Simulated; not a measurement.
# AlPt3: the cost of one run

Program: an electronic-structure code. Level of theory: DFT PBE, scalar-relativistic, plane waves, PAW, unless a step names another level. These are calculated values, not measurements.

### 1 The structure to begin with

Symmetry: Pm-3m, No. 221, cubic system. The conventional cell has a = 3.919 Å, b = 3.919 Å, c = 3.919 Å, α = 90.00°, β = 90.00°, γ = 90.00°. Al (site symmetry m-3m) has 12 Pt at 2.77 Å as nearest neighbours. Pt (site symmetry 4/mmm) has 4 Al at 2.77 Å and 8 Pt at 2.77 Å as nearest neighbours.

Structure file:

```
Al Pt
1.0
     3.91915    0.00000    0.00000
     0.00000    3.91915    0.00000
     0.00000    0.00000    3.91915
Al Pt
1 3
Direct
  0.50000 0.50000 0.50000
  0.00000 0.00000 0.50000
  0.50000 0.00000 0.00000
  0.00000 0.50000 0.00000
```

It came out lowest among 15 distinct ends of the trial cells. At a tolerance of 0.05 Å it has space group Pm-3m (No. 221).

### 2 Tight relaxation for the response runs, on the response runs' mesh and smearing

input.yaml

```yaml
crystal:
  lattice:
    - [3.9191499744, 0.0, 0.0]
    - [0.0, 3.9191499744, 0.0]
    - [0.0, 0.0, 3.9191499744]
  atoms:
    - { symbol: Al, position: [0.5, 0.5, 0.5] }
    - { symbol: Pt, position: [0.0, 0.0, 0.5] }
    - { symbol: Pt, position: [0.5, 0.0, 0.0] }
    - { symbol: Pt, position: [0.0, 0.5, 0.0] }
basis:
  ecutwfc: 420
kpoints:
  mp_grid: { grid: [10, 10, 10] }
hamiltonian:
  xc: pbe
scf:
  occupations: { method: gaussian, width: 0.1 }
output:
  forces: true
  stress: true
  eigenvalues: true
relax:
  adjacent_minimum: "off"
  f_tol: 0.001
  max_steps: 60
  cell: { stress_tol: 0.01 }
```

Launch:

```console
dft run input.yaml --threads 3 --pin off --max-ram 7680MiB --backend cpu --events-out ev --progress --plain --runs-dir out
```

What time and memory should one allow on 3 threads of Intel Xeon 6975P-C (Granite Rapids), shared host?

About 3.5 s, with a peak of 0.46 GiB.
